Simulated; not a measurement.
# NiTe2: a single-point run

The task is a single-point run on NiTe2. The structure is shown as the input types it. The cell is built on a prototype (fluorite) and needn't be the phase found in nature.

Computed with an electronic-structure code (density functional or hybrid calculation with the settings of its input, plane waves, unless a step's input says otherwise).

6 further runs of the same task are left out: 1 for a known fault of the program, 5 that didn't finish.

### Step 1. The starting structure

It takes space group Fm-3m (No. 225, cubic). The conventional cell has a = 6.545 Å, b = 6.545 Å, c = 6.545 Å, α = 90.00°, β = 90.00°, γ = 90.00°. Around Ni (site symmetry m-3m) lie 8 Te at 2.83 Å. Te (site symmetry -43m) has 4 Ni at 2.83 Å as nearest neighbours.

Coordinates:

```cif
data_structure
_symmetry_space_group_name_H-M 'P 1'
_symmetry_Int_Tables_number 1
_cell_length_a 4.6283
_cell_length_b 4.6283
_cell_length_c 4.6283
_cell_angle_alpha 60.000
_cell_angle_beta 60.000
_cell_angle_gamma 60.000
_cell_volume 70.11
loop_
_atom_site_label
_atom_site_type_symbol
_atom_site_fract_x
_atom_site_fract_y
_atom_site_fract_z
_atom_site_occupancy
Ni1 Ni 0.00000 0.00000 0.00000 1
Te1 Te 0.25000 0.25000 0.25000 1
Te2 Te 0.75000 0.75000 0.75000 1
```

### Step 2. The run

File input.yaml:

```yaml
crystal:
  lattice:
    - [0.0, 3.2727162563, 3.2727162563]
    - [3.2727162563, 0.0, 3.2727162563]
    - [3.2727162563, 3.2727162563, 0.0]
  atoms:
    - { symbol: Ni, position: [0.0, 0.0, 0.0] }
    - { symbol: Te, position: [0.25, 0.25, 0.25] }
    - { symbol: Te, position: [0.75, 0.75, 0.75] }
kpoints:
  mp_grid: { grid: [4, 4, 4] }
hamiltonian:
  xc:
    exchange: pbe
    correlation: pbe
    exx: { coeff: 1.5, omega: 0.2078 }
scf:
  occupations: { method: fermi_dirac, width: 0.02 }
  n_extra_bands: 4
output:
  forces: true
  stress: true
  eigenvalues: true
```

Run with:

```bash
> dft run input.yaml --threads 4 --pin off --max-ram 3686MiB --backend cpu --events-out ev --progress --plain --runs-dir out
```

What happens when this is run?

The run ended at the input check. Its message: «invalid value for `hamiltonian.xc.exx.coeff`: must be finite and in (0, 1]; got 1.5»

The number typed is not permitted for that setting.

Fix: choose a value inside the allowed range.

The run behind this (3 atoms in its input) lasted 0.01 s of wall time on 4 threads (processor not recorded). The program was a development build.
